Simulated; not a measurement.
# TiS2: band gap under strain

Aim: follow the gap of TiS2 (CdI2 type) through these states: +3.6 % biaxial strain in x and y, z held; +2.7 % strain along x alone. The table at the end shows which levels were run.

The runs shown are made with an electronic-structure code. PAW datasets, plane waves. No spin polarisation and no zero-point or thermal motion.

## 1. The system as given

The unstrained cell was relaxed with r2SCAN+rVV10; in each strained cell the atoms were relaxed again with r2SCAN+rVV10. Names of k-points are those of the unstrained zone, where strain can split equivalent points. First state: +3.6 % biaxial strain in x and y, z held.

Space group P-3m1 (No. 164), trigonal; a = 3.534 Å, c = 5.739 Å in the conventional setting, 20.69 Å³ an atom. Near Ti stand 6 S at 2.45 Å; near S stand 3 Ti at 2.45 Å.

Coordinates:

```xyz
3
Lattice="3.5341 0.0000 0.0000 -1.7670 3.0606 0.0000 0.0000 0.0000 5.7387" Properties=species:S:1:pos:R:3 pbc="T T T"
Ti    0.0000    0.0000    0.0000
S     0.0000    2.0404    1.3580
S     1.7670    1.0202    4.3807
```

## 2. +3.6 % biaxial strain in x and y, z held: PBE

Contents of input.yaml:

```yaml
crystal:
  lattice:
    - [3.5340653435, 0.0, 0.0]
    - [-1.7670326717, 3.0605903661, 0.0]
    - [0.0, 0.0, 5.7387203108]
  atoms:
    - { symbol: Ti, position: [0.0, 0.0, 0.0] }
    - { symbol: S, position: [0.3333333333, 0.6666666667, 0.2366340461] }
    - { symbol: S, position: [0.6666666667, 0.3333333333, 0.7633659539] }
kpoints:
  mp_grid: { grid: [12, 12, 4] }
  band_path:
    path:
      - [0.0, 0.0, 0.0]
      - [0.5, 0.0, 0.0]
      - [0.3333333333, 0.3333333333, 0.0]
      - [0.0, 0.0, 0.5]
      - [0.5, 0.0, 0.5]
      - [0.3333333333, 0.3333333333, 0.5]
      - [-0.088542, 0.041667, 0.0]
      - [0.0, 0.5, 0.5]
    npoints: 1
hamiltonian:
  xc: pbe
scf:
  occupations: { method: fermi_dirac, width: 0.02 }
  n_extra_bands: 4
output:
  forces: true
  stress: true
  eigenvalues: true
  write_density: true
  write_potential: true
  elf: true
  volumetric_format: npy
```

On the command line:

```console
$ dft run input.yaml --threads 4 --pin off --max-ram 3686MiB --backend cpu --events-out ev --progress --plain --runs-dir out
```

Further steps of the session: +3.6 % biaxial strain in x and y, z held: r2SCAN; +3.6 % biaxial strain in x and y, z held: HSE06; +2.7 % strain along x alone: PBE; +2.7 % strain along x alone: r2SCAN; +2.7 % strain along x alone: HSE06.

**Question.** What will these runs give?

**Answer**, as computed:

Least gap in eV (negative: overlap):

| state | PBE | r2SCAN | HSE06 |
| --- | --- | --- | --- |
| +3.6 % biaxial strain in x and y, z held | 0.14 | 0.35 | 0.91 |
| +2.7 % strain along x alone | -0.02 | 0.20 | 0.69 |

In words: In PBE the gap is least under +2.7 % strain along x alone (-0.02 eV) and largest under +3.6 % biaxial strain in x and y, z held (0.14 eV). Under +2.7 % strain along x alone PBE gives no gap, or under 0.02 eV, while HSE06 has one.

Wall times with 3 atoms in the input: PBE single point (2 runs), 3.1 to 5.2 s each; r2SCAN single point (2 runs), 6.4 to 12 s each; HSE06 single point (2 runs), 1.7 to 2.1 min each. They ran on 4 threads (processor not recorded). This isn't a like-for-like benchmark. The program was a development build.
